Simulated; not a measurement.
These are results of DFT PBE, scalar-relativistic, plane waves, PAW, and for the lanthanide a 4f-in-core norm-conserving potential, not measurements. Settings: cutoff 660 eV, Γ-centred meshes spaced at most about 0.3 Å⁻¹, and about 0.25 Å⁻¹ or finer for metals (2π included), Gaussian smearing. Collinear spin in cells that started with moments and kept them past the coarse steps, no spin elsewhere.

Temperature and zero-point effects are left out.

Two relaxed structures of PrWS4:

A. (no spin)

```
CELL_PARAMETERS angstrom
4.34720 0.00000 0.00000
-2.17360 3.76478 0.00000
0.00000 0.00000 6.53398
ATOMIC_POSITIONS crystal
Pr 0.00000 0.00000 0.50000
W 0.00000 0.00000 0.00000
S 0.33333 0.66667 0.78742
S 0.33333 0.66667 0.21258
S 0.66667 0.33333 0.78742
S 0.66667 0.33333 0.21258
```

B. (site moments Pr 0.2; W 2.7 μB)

```
CELL_PARAMETERS angstrom
0.00000 3.85546 3.85546
3.85546 0.00000 3.85546
3.85546 3.85546 0.00000
ATOMIC_POSITIONS crystal
Pr 0.00000 0.00000 0.00000
W 0.25000 0.25000 0.25000
S 0.62330 0.62330 0.62330
S 0.13011 0.62330 0.62330
S 0.62330 0.13011 0.62330
S 0.62330 0.62330 0.13011
```

Question: Which is lower in energy, and by how much?

Answer: A is lower, by 0.75 eV/atom. A has space group P6/mmm (No. 191), 17.8 Å³/atom and no gap on its mesh; B has space group F-43m (No. 216), 19.1 Å³/atom and no gap. Counting S atoms around Pr and W (those within 1.25 times the shortest such distance or 1.15 times the sum of covalent radii, 1.27 where that leaves under three; the shortest distance is added where it exceeds 1.18 times the sum of covalent radii), A has Pr 12, W 12 and B has Pr 12, W 12 from 3.2 Å. Their magnetic states differ too. The denser one is the lower, and pressure would at first widen the difference. Even the lower one lies +0.06 eV/atom against the reference forms of the elements (uncorrected), so neither is stable at this level. Both come from invented guesses. A third cell relaxed alike, in P4/mmm, lies 0.72 eV/atom below the lower of the two.

These runs have no spin–orbit coupling, which can matter for W. In P6/mmm an odd number of valence electrons (the lanthanide is held trivalent, its 4f shell in the core) allows no gap without spin; another valence of the lanthanide, a larger cell or a magnetic state could open one. A magnetic state wasn't ruled out in cells without spin, among them P6/mmm. Another magnetic order may lie lower. Cells relaxed within their symmetry can be saddle points.

The lanthanide is trivalent by construction, without f bands, f moments or other valences.

Cost: 3 of the runs behind this (PBE cell relaxation; inputs of 6 atoms) needed 1.9 to 5.9 min of wall time each, on one thread of Intel Xeon at 2.7 GHz. Launch command: `dft run input.yaml --threads 1 --pin off --max-ram 2560MiB --backend cpu --events-out ev --progress --plain --runs-dir out`. The hosts were shared with other jobs. The program was a development build.
